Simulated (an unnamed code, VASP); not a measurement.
## Au in VASP and in the unnamed code

INCAR

```
PREC     = Accurate       # precision mode
ENCUT    = 600            # plane-wave cutoff, eV
EDIFF    = 1E-7           # SCF threshold, eV
ISMEAR   = -1             # smearing method
SIGMA    = 0.08           # smearing width, eV
LREAL    = F              # projectors in reciprocal space
LASPH    = T              # aspherical terms in the spheres
NELM     = 80             # most SCF steps
ALGO     = Normal         # electronic algorithm
ISIF     = 3              # what is computed and relaxed
LWAVE    = F              # write WAVECAR
LCHARG   = F              # write CHGCAR
GGA      = PE             # functional
IBRION   = 2              # ionic algorithm
NSW      = 60             # ionic steps
EDIFFG   = -0.005         # ionic threshold
```

File KPOINTS:

```
Automatic mesh
0
Gamma
  16 16 16
```

POSCAR

```
Au
1.0
   -1.6495254221      1.6495254221      1.6495254221
    1.6495254221     -1.6495254221      1.6495254221
    1.6495254221      1.6495254221     -1.6495254221
Au
1
Direct
    0.0000000000      0.0000000000      0.0000000000
```

Input for the unnamed code:

```yaml
crystal:
  lattice:
    - [-1.6495254221, 1.6495254221, 1.6495254221]
    - [1.6495254221, -1.6495254221, 1.6495254221]
    - [1.6495254221, 1.6495254221, -1.6495254221]
  atoms:
    - { symbol: Au, position: [0.0, 0.0, 0.0] }
kpoints:
  mp_grid: { grid: [16, 16, 16] }
scf:
  occupations: { method: fermi_dirac, width: 0.08 }
hamiltonian:
  xc: pbe
  pseudopotentials: { kind: paw }
output:
  forces: true
  stress: true
relax:
  f_tol: 0.005
  max_steps: 40
  cell: {}
```

Alike in both runs: task relaxation of cell and atoms; functional PBE; k mesh 16 × 16 × 16; occupations fermi-dirac, width 0.08 eV; no spin polarisation.

|  | VASP | unnamed code |
| --- | --- | --- |
| version | VASP 6.6.1 | unnamed code |
| potentials or method | VASP PAW PBE potentials, release 64 (Au) | PAW with the unnamed code's default frozen-core files, scalar-relativistic |
| plane-wave cutoff (eV) | 600 | 420 |
| valence electrons in the cell | 11 | 19 |

```csv
,VASP,unnamed code,unnamed code less VASP
relaxed volume (Å³/atom),17.98,18.00,+0.021
relaxed cell length with the largest relative difference (Å),2.859,2.860,+0.0011
```

The two sets of potentials don't hold the same shells in valence.

The runs have no spin-orbit coupling, so splittings on Au are missing.

How long it took:

- unnamed code: 6.7 s of wall time on 1 thread of an Arm Neoverse V1, started by `dft run input.yaml --threads 1 --pin off --max-ram 2048MiB --backend cpu --events-out ev --progress --plain --runs-dir out`.

Each time is that of a single run on a shared host, so it is rough. The unnamed code's time covers its whole relaxation, of 4 steps. The unnamed code was a development build. These times show the scale of the cost.
